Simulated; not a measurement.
## Rocksalt alloy of AgCl and AgBr (2 of 32 Cl sites exchanged), 64 atoms

PAW, plane waves. PBEsol relaxation of volume and atoms (shape held) at the single k point (¼, ¼, ¼) without its symmetry partners; single points on the relaxed atoms at the Γ point alone, onto which points of the small cell's zone fold. Arrangement: quasirandom. No spin–orbit coupling unless named.

Relaxed structure:

```
CELL_PARAMETERS angstrom
10.92530 0.00000 0.00000
0.00000 10.92530 0.00000
0.00000 0.00000 10.92530
ATOMIC_POSITIONS crystal
Cl 0.24878 0.00109 0.00032
Cl 0.25062 0.99953 0.50018
Cl 0.25012 0.49938 0.50015
Cl 0.75137 0.00156 0.00037
Cl 0.75001 0.00006 0.50013
Cl 0.75174 0.49895 0.00018
Cl 0.75062 0.50015 0.50023
Cl 0.99890 0.24828 0.00012
Cl 0.99994 0.24917 0.49989
Cl 0.99877 0.75086 0.99973
Cl 0.00019 0.75012 0.49990
Cl 0.50121 0.24904 0.00026
Cl 0.50079 0.25020 0.50028
Cl 0.50009 0.74946 0.50014
Cl 0.00051 0.99988 0.25018
Cl 0.99991 0.99945 0.74976
Cl 0.99877 0.49949 0.25144
Cl 0.99939 0.49945 0.74820
Cl 0.49989 0.00108 0.25174
Cl 0.50044 0.00137 0.74885
Cl 0.50188 0.49891 0.25259
Cl 0.50181 0.49829 0.74824
Cl 0.25030 0.24889 0.25195
Cl 0.25006 0.24801 0.74847
Cl 0.24856 0.75053 0.25251
Cl 0.24923 0.75113 0.74785
Cl 0.75008 0.24960 0.25013
Cl 0.75079 0.24995 0.75001
Cl 0.75147 0.75035 0.25152
Cl 0.75143 0.75007 0.74870
Br 0.24904 0.49849 0.99984
Br 0.50116 0.75150 0.00008
Ag 0.99917 0.00039 0.99982
Ag 0.00021 0.99971 0.50001
Ag 0.99548 0.49861 0.99978
Ag 0.99965 0.49953 0.49966
Ag 0.50105 0.00527 0.00038
Ag 0.50055 0.00073 0.50033
Ag 0.50550 0.49537 0.00066
Ag 0.50114 0.49898 0.50048
Ag 0.24908 0.24487 0.00015
Ag 0.25028 0.24838 0.50021
Ag 0.24489 0.75484 0.00029
Ag 0.24928 0.75025 0.50018
Ag 0.75083 0.24958 0.00000
Ag 0.75052 0.25007 0.50003
Ag 0.75478 0.75127 0.00014
Ag 0.75102 0.75025 0.50011
Ag 0.25026 0.99972 0.25107
Ag 0.25017 0.99948 0.74947
Ag 0.25041 0.49972 0.25480
Ag 0.25073 0.49963 0.74505
Ag 0.75029 0.99996 0.25041
Ag 0.75010 0.00003 0.75022
Ag 0.75028 0.50000 0.25114
Ag 0.75064 0.50014 0.74934
Ag 0.00019 0.24966 0.25009
Ag 0.00043 0.24942 0.74985
Ag 0.99996 0.74971 0.25053
Ag 0.00041 0.74929 0.74895
Ag 0.50021 0.24997 0.25109
Ag 0.50042 0.24980 0.74947
Ag 0.49985 0.75006 0.25503
Ag 0.50031 0.74974 0.74516
```

Problem. What are the mean bond lengths by pair (pairs within 1.2 times the sum of covalent radii, less contacts 15 % beyond the pair's median; cation–cation pairs of compounds aside; long ionic contacts are cut short by that bound)?

Solution. Ag–Br 2.786 ± 0.012 Å (standard deviation, 12 bonds); Ag–Cl 2.728 ± 0.018 Å (standard deviation, 180 bonds).

Problem. What gap lies between the top filled and the lowest empty level in the single points?

Solution. HSE06 2.25 eV (23 s on NVIDIA GB200).
